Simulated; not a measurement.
Level of theory: DFT PBE, scalar-relativistic, plane waves, PAW, and for the lanthanide a 4f-in-core norm-conserving potential. All cells share a 770 eV cutoff and Γ-centred k meshes spaced at most about 0.3 Å⁻¹ (about 0.25 or finer for metals, 2π included). No spin polarisation.

Each guess is relaxed in cell and atoms at zero pressure, on a coarse mesh first where it starts far from rest and then on a converged one. The steps can't lower the symmetry of the start, but it can rise. Energies are static (0 K, no zero-point motion).

Two unrelaxed guesses for ErSbRh3:

A.

```cif
data_structure
_symmetry_space_group_name_H-M 'Pm-3m'
_symmetry_Int_Tables_number 221
_cell_length_a 4.3710
_cell_length_b 4.3710
_cell_length_c 4.3710
_cell_angle_alpha 90.000
_cell_angle_beta 90.000
_cell_angle_gamma 90.000
_cell_volume 83.51
loop_
_atom_site_label
_atom_site_type_symbol
_atom_site_symmetry_multiplicity
_atom_site_Wyckoff_symbol
_atom_site_fract_x
_atom_site_fract_y
_atom_site_fract_z
_atom_site_occupancy
Er1 Er 1 a 0.00000 0.00000 0.00000 1
Sb1 Sb 1 b 0.50000 0.50000 0.50000 1
Rh1 Rh 3 c 0.00000 0.50000 0.50000 1
```

B.

```cif
data_structure
_symmetry_space_group_name_H-M 'Pm-3m'
_symmetry_Int_Tables_number 221
_cell_length_a 4.4706
_cell_length_b 4.4706
_cell_length_c 4.4706
_cell_angle_alpha 90.000
_cell_angle_beta 90.000
_cell_angle_gamma 90.000
_cell_volume 89.35
loop_
_atom_site_label
_atom_site_type_symbol
_atom_site_symmetry_multiplicity
_atom_site_Wyckoff_symbol
_atom_site_fract_x
_atom_site_fract_y
_atom_site_fract_z
_atom_site_occupancy
Er1 Er 1 a 0.00000 0.00000 0.00000 1
Sb1 Sb 1 b 0.50000 0.50000 0.50000 1
Rh1 Rh 3 d 0.50000 0.00000 0.00000 1
```

**Question.** Where do they end, and which end is lower?

**Answer.** A ends lower, by 0.72 eV/atom. A: Pm-3m at 16.7 Å³/atom → Pm-3m (antiperovskite type) at 22.3 Å³/atom; B: Pm-3m at 17.9 Å³/atom → Pm-3m (antiperovskite type) at 22.4 Å³/atom. Counting Er or Rh atoms around Sb (for each partner element, those within 1.25 times its shortest distance or 1.15 times the sum of covalent radii, where it is the nearest in units of that sum or under 1.3; a plus sign parts groups by distance over the sum of covalent radii; the shortest distance is added where it exceeds 1.18 times the sum of covalent radii), the end of A has Sb 6+8 and the end of B has Sb 20 from 3.4 Å. End of A. Conventional cell: a = 4.810 Å. Around Er lie 12 Rh at 3.40 Å; around Sb lie 6 Rh at 2.41 Å and 8 Er at 4.17 Å; Rh is surrounded by 2 Sb at 2.41 Å, 4 Er at 3.40 Å and 8 Rh at 3.40 Å. End of B. Conventional cell: a = 4.821 Å. Around Er lie 6 Rh at 2.41 Å; Sb has 12 Rh at 3.41 Å and 8 Er at 4.18 Å; Rh is surrounded by 2 Er at 2.41 Å, 4 Sb at 3.41 Å and 8 Rh at 3.41 Å.

Ends held by symmetry can be saddle points. Even the lowest of the cells shown lies +0.15 eV/atom against the elements. Spin–orbit coupling, which can matter for Sb, is left out. Some structure types and database cells were kept out of the candidates from the start, so a known form may be missing.

The lanthanide is trivalent by construction, without f bands, f moments or other valences. The reference runs of the other elements, and any phases without the lanthanide, used 420 eV, which shifts energies against them by under 10 meV/atom. The lanthanide's reference is the lowest of its hcp, dhcp and fcc cells.
